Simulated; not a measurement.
# LaPt2 with hamiltonian.hubbard, scf.mixing.preconditioner changed

Computed with a plane-wave PAW code (scalar-relativistic, PAW set soft_2): PBEsol, no spin polarisation, 420 eV cutoff, k-mesh 3×3×3. These are the settings of the reference run.

Cell:

```
cell
1.0
     7.7474    0.0000    0.0000
     0.0000   -7.7474    0.0000
     0.0000    0.0000   -7.7474
La Pt
8 16
Direct
  0.7500 0.7500 0.7500
  0.2500 0.2500 0.7500
  0.2500 0.7500 0.2500
  0.7500 0.2500 0.2500
  0.5000 0.0000 0.0000
  0.0000 0.5000 0.0000
  0.0000 0.0000 0.5000
  0.5000 0.5000 0.5000
  0.1250 0.3750 0.3750
  0.6250 0.8750 0.3750
  0.6250 0.3750 0.8750
  0.1250 0.8750 0.8750
  0.1250 0.1250 0.1250
  0.6250 0.6250 0.1250
  0.6250 0.1250 0.6250
  0.1250 0.6250 0.6250
  0.3750 0.3750 0.1250
  0.8750 0.8750 0.1250
  0.8750 0.3750 0.6250
  0.3750 0.8750 0.6250
  0.3750 0.1250 0.3750
  0.8750 0.6250 0.3750
  0.8750 0.1250 0.8750
  0.3750 0.6250 0.8750
```

The reference run of this cell is solved again as a single point with these keys changed:

| key | reference run | changed run |
| --- | --- | --- |
| hamiltonian.hubbard | not typed | {sites: [{species: Pt, l: d, u_eff: 2.0}], double_counting: fll} |
| scf.mixing.preconditioner | not typed | ldos |

Problem. How does the changed run end?

Solution. 

```
            quantity  reference run  changed run
      pressure (GPa)           -0.1          1.6
largest force (eV/Å)           0.00         0.00
gap on the mesh (eV)           0.00         0.00
```

The Hamiltonian isn't the same, so energies aren't compared. It took 17 iterations.

Caveats: a single point, atoms not relaxed again; a change of U can also leave the f or d shell in another state.

Time and hardware: 3 timed runs behind this (inputs of 6 to 24 atoms) took 5.7 to 17 s of wall time each, on 8 threads of Arm Neoverse V1. Among them: PBEsol single point (24 atoms), 5.7 s; PBEsol cell relaxation (6 atoms), 13 s. Launch command: `dft run input.yaml --threads 8 --pin off --max-ram 14336MiB --backend cpu --events-out ev --progress --plain --runs-dir out`. Each time covers all that its run computed. The hosts were shared with other jobs. The program was a development build.
